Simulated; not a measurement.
# GeBr2: the cell at several levels of theory

One table from this session's results is given with a row withheld; the runs are named, their logs left out.

Code: an electronic-structure code. PAW datasets, plane waves, zero pressure. No spin polarisation and no zero-point or thermal motion; the cell was built from a prototype and may be hypothetical.

### The cell

In-plane lattice: a = 3.517 Å, b = 3.517 Å, γ = 120.0°; thickness between the outer nuclei 2.86 Å. Around Ge lie 6 Br at 2.48 Å; around Br lie 3 Ge at 2.48 Å.

Coordinates:

```
CELL_PARAMETERS angstrom
3.51665 0.00000 0.00000
-1.75833 3.04551 0.00000
0.00000 0.00000 18.00000
ATOMIC_POSITIONS crystal
Ge 0.00000 0.00000 0.50000
Br 0.33333 0.66667 0.57939
Br 0.66667 0.33333 0.42061
```
Two periodic directions, a and b.

The first run:

Input file input.yaml:

```yaml
crystal:
  lattice:
    - [3.5166513, 0.0, 0.0]
    - [-1.75832565, 3.0455093621, 0.0]
    - [0.0, 0.0, 18.0]
  atoms:
    - { symbol: Ge, position: [0.0, 0.0, 0.5] }
    - { symbol: Br, position: [0.3333333333, 0.6666666667, 0.5793860642] }
    - { symbol: Br, position: [0.6666666667, 0.3333333333, 0.4206139358] }
  periodic: [true, true, false]
kpoints:
  mp_grid: { grid: [12, 12, 1] }
hamiltonian:
  xc: pbe
scf:
  occupations: { method: fermi_dirac, width: 0.02 }
relax:
  f_tol: 0.005
  cell: {}
```

Steps of the session up to this table: PBE: cell and atoms; Relaxation with r2SCAN; Relaxing with PBEsol; LDA: cell and atoms; HSE06: cell and atoms.

One table of the session follows, with a row left open; its other results are not shown here.

It belongs to the step «The cells side by side». 

| level | a (Å) | area (Å²/atom) |
| --- | --- | --- |
| PBE | 4.069 | 4.778 |
| r2SCAN | 4.026 | 4.680 |
| PBEsol | 3.973 | 4.557 |
| LDA | 3.912 | 4.417 |
| HSE06 | ? | ? |

**Question.** Estimate the row for HSE06.

As computed: a (Å): 4.049; area (Å²/atom): 4.732. In the column «a (Å)» it lies between r2SCAN (4.026) and PBE (4.069).

From the start to the first minimum the area moved by +33.9 %. LDA gives the smallest cell and PBE the largest; they differ by 8.2 % in area, a mean of 4.0 % in length. The meshes differ: PBE 12×12×1, r2SCAN 6×6×1, PBEsol 6×6×1, LDA 6×6×1, HSE06 6×6×1.

Limits of these values: Warnings in the runs' records: band table not solved further, slab cell height set, xc potential rough in thin density.

Wall time of the runs with 3 atoms in the input: PBEsol relaxation, 12 s; LDA relaxation, 13 s; r2SCAN relaxation, 35 s; PBE relaxation, 57 s; HSE06 relaxation, 3.2 min. They ran on one NVIDIA H100 GPU, with 2 threads of AMD EPYC 7R13 (Zen 3). Each time covers all that its run computed. The hosts were shared, so the times are rough. The program was a development build.
